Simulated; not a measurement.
Level of theory: DFT PBE, scalar-relativistic, plane waves, PAW. All cells share a 420 eV cutoff and Γ-centred k meshes spaced about 0.3 Å⁻¹ or finer (0.25 for metals, 2π included). No spin polarisation.

These are static total energies at zero pressure.

Compare these two cells of Al4B3P, each relaxed at this level.

1.

```cif
data_structure
_symmetry_space_group_name_H-M 'P-3m1'
_symmetry_Int_Tables_number 164
_cell_length_a 3.0392
_cell_length_b 3.0392
_cell_length_c 23.8229
_cell_angle_alpha 90.000
_cell_angle_beta 90.000
_cell_angle_gamma 120.000
_cell_volume 190.56
loop_
_atom_site_label
_atom_site_type_symbol
_atom_site_symmetry_multiplicity
_atom_site_Wyckoff_symbol
_atom_site_fract_x
_atom_site_fract_y
_atom_site_fract_z
_atom_site_occupancy
Al1 Al 2 d 0.66667 0.33333 0.36032 1
Al2 Al 2 c 0.00000 0.00000 0.79239 1
Al3 Al 2 c 0.00000 0.00000 0.93064 1
Al4 Al 2 d 0.33333 0.66667 0.45358 1
B1 B 2 d 0.66667 0.33333 0.86303 1
B2 B 2 d 0.33333 0.66667 0.86044 1
B3 B 2 d 0.33333 0.66667 0.99934 1
P1 P 2 d 0.33333 0.66667 0.28180 1
```

2.

```cif
data_structure
_symmetry_space_group_name_H-M 'P3m1'
_symmetry_Int_Tables_number 156
_cell_length_a 3.1027
_cell_length_b 3.1027
_cell_length_c 11.6572
_cell_angle_alpha 90.000
_cell_angle_beta 90.000
_cell_angle_gamma 120.000
_cell_volume 97.19
loop_
_atom_site_label
_atom_site_type_symbol
_atom_site_symmetry_multiplicity
_atom_site_Wyckoff_symbol
_atom_site_fract_x
_atom_site_fract_y
_atom_site_fract_z
_atom_site_occupancy
Al1 Al 1 a 0.00000 0.00000 0.27414 1
Al2 Al 1 c 0.66667 0.33333 0.49207 1
Al3 Al 1 a 0.00000 0.00000 0.98263 1
Al4 Al 1 b 0.33333 0.66667 0.79967 1
B1 B 1 b 0.33333 0.66667 0.38463 1
B2 B 1 b 0.33333 0.66667 0.11538 1
B3 B 1 c 0.66667 0.33333 0.11887 1
P1 P 1 a 0.00000 0.00000 0.65161 1
```

**Question.** Which form is favoured at zero pressure, and by what margin per atom?

**Answer.** Cell 1 is lower, by 104 meV/atom. Cell 1 has space group P-3m1 (No. 164), 11.9 Å³/atom and no gap on its mesh; cell 2 has space group P3m1 (No. 156), 12.1 Å³/atom and no gap. Counting B or P atoms around Al (for each partner element, those within 1.25 times its shortest distance or 1.15 times the sum of covalent radii, where it is the nearest in units of that sum or under 1.3; a plus sign parts groups by distance over the sum of covalent radii; the shortest distance is added where it exceeds 1.18 times the sum of covalent radii; a slash parts the counts of unlike sites), cell 1 has Al 3/1+6 from 4.1 Å/9/12 and cell 2 has Al 3/6/3+6. Cell 1 and cell 2 both hold B–B nets. Both come from trial cells of a structure search.

With atoms moved at random, cell 1 came back. Cell 2 had no clear such test and can be a saddle point.

Wall times, where recorded: PBE cell relaxation (2 runs, 8 to 16 atoms), 91 s to 2.1 min each on one thread; PBE phonon run, 7.1 min on 3 threads. They ran on Arm Neoverse V1. Launch command of the longest: `dft run input.yaml --threads 3 --pin off --max-ram 7680MiB --backend cpu --events-out ev --progress --plain --runs-dir out`. This isn't a like-for-like benchmark. The hosts were shared with other jobs. The program was a development build.
